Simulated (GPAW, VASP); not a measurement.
This is a calculation of CoS for GPAW 26.7.0 (ASE script). Measurements of this composition are mostly on another form, of space group No. 194.

Contents of run.py:

```python
from ase import Atoms
from ase.dft.bandgap import bandgap
from ase.io import write
from ase.units import Bohr, GPa
from gpaw import GPAW, PW, setup_paths
from gpaw.elf import elf_from_dft_calculation

setup_paths.insert(0, '.')

atoms = Atoms(['Co', 'Co', 'S', 'S'],
              cell=[[3.10979757, 0.0, 0.0],
                    [0.0, 3.10979757, 0.0],
                    [0.0, 0.0, 6.21959514]],
              scaled_positions=[[0.0, 0.0, 0.0],
                                [0.0, 0.0, 0.5],
                                [0.5, 0.5, 0.25],
                                [0.5, 0.5, 0.75]],
              pbc=True)
atoms.set_initial_magnetic_moments([2.0, -2.0, 0.0, 0.0])

calc = GPAW(mode=PW(600),
            xc='PBEsol',
            kpts={'size': (6, 6, 3), 'gamma': True},
            occupations={'name': 'methfessel-paxton', 'order': 0, 'width': 0.05},
            setups={'Co': ':d,4.0'},
            nbands=30,
            convergence={'density': 1e-05, 'energy': 1e-05},
            maxiter=150,
            txt='gpaw.txt')
atoms.calc = calc
energy = atoms.get_potential_energy()
forces = atoms.get_forces()
stress = atoms.get_stress()
calc.write('gs.gpw')
write('result.traj', atoms)
print(f'Energy: {energy:.6f} eV')
print('Forces (eV/A):')
print(forces.round(4))
print('Stress (GPa):', (stress / GPa).round(3))
print('Moments:', calc.get_magnetic_moments().round(3))
print('Fermi level:', round(calc.get_fermi_level(), 4), 'eV')
print(f'Gap: {bandgap(calc)[0]:.4f} eV, direct: {bandgap(calc, direct=True)[0]:.4f} eV')

# fields on the real-space grid
write('density.cube', atoms, data=calc.get_pseudo_density() * Bohr**3)
write('potential.cube', atoms, data=calc.get_electrostatic_potential())
write('spin.cube', atoms, data=(calc.get_pseudo_density(spin=0) - calc.get_pseudo_density(spin=1)) * Bohr**3)
write('elf.cube', atoms, data=elf_from_dft_calculation(calc).data)
```

Potentials or basis: PAW data sets generated in the run's folder for this functional, pw.

Launch:

```console
$ gpaw-setup -f PBEsol Co S
$ OMP_NUM_THREADS=1 python run.py
```

Question: Set up the same calculation for VASP 6.6.1. Potentials or basis there: PBE PAW files Co, S, 520 eV.

Answer: As run (cutoffs and basis follow the program's own potentials, and thresholds, step limits or extra output files can differ):

Contents of INCAR:

```
SYSTEM = CoS
PREC     = Accurate       ! precision mode
ENCUT    = 520            ! plane-wave cutoff, eV
EDIFF    = 1E-6           ! SCF threshold, eV
ISMEAR   = 0              ! smearing method
SIGMA    = 0.05           ! smearing width, eV
LREAL    = .False.        ! projectors in reciprocal space
LASPH    = .True.         ! aspherical terms in the spheres
NELM     = 150            ! most SCF steps
ALGO     = Fast           ! electronic algorithm
ISIF     = 2              ! what is computed and relaxed
LWAVE    = .False.        ! write WAVECAR
LCHARG   = .False.        ! write CHGCAR
ISPIN    = 2              ! spin polarisation
MAGMOM   = 2 -2 0 0       ! initial moments
LORBIT   = 11             ! projections on sites
LMAXMIX  = 4              ! l up to which the mixer works
LDAU     = .True.         ! DFT+U
LDAUTYPE = 2            
LDAUL    = 2 -1           ! shell
LDAUU    = 4 0            ! U, eV
LDAUJ    = 0 0          
LDAUPRINT= 1            
GGA      = PS             ! functional
NBANDS   = 27             ! bands
```

Contents of KPOINTS:

```
regular mesh
0
Gamma
  6 6 3
  0 0 0
```

Contents of POSCAR:

```
CoS
1.0
    3.1097975700      0.0000000000      0.0000000000
    0.0000000000      3.1097975700      0.0000000000
    0.0000000000      0.0000000000      6.2195951400
Co S
2 2
Direct
    0.0000000000      0.0000000000      0.0000000000
    0.0000000000      0.0000000000      0.5000000000
    0.5000000000      0.5000000000      0.2500000000
    0.5000000000      0.5000000000      0.7500000000
```

Potentials or basis: VASP PAW PBE potentials, release 64 (Co, S).

Launch:

```console
$ cat potpaw_PBE.64/Co/POTCAR potpaw_PBE.64/S/POTCAR > POTCAR
$ mpirun -np 1 vasp_std > vasp.out
```

Both were run:

|  | GPAW | VASP |
| --- | --- | --- |
| Pressure | -6.4 GPa | -8.7 GPa |
| Net moment | 0.00 μB per cell | 0.00 μB per cell |

VASP's potentials were made for PBE.

The magnetic state is the one that the start led to; the real crystal's order can differ.

How U acts hangs on each program's projectors.

Pressure is positive in compression.

Wall times: PBEsol+U single point in GPAW, 2.7 min on one thread of Intel Xeon at 2.5 GHz (Skylake/Cascade Lake). Each time covers all that its run computed. The hosts were shared, so the times are rough.
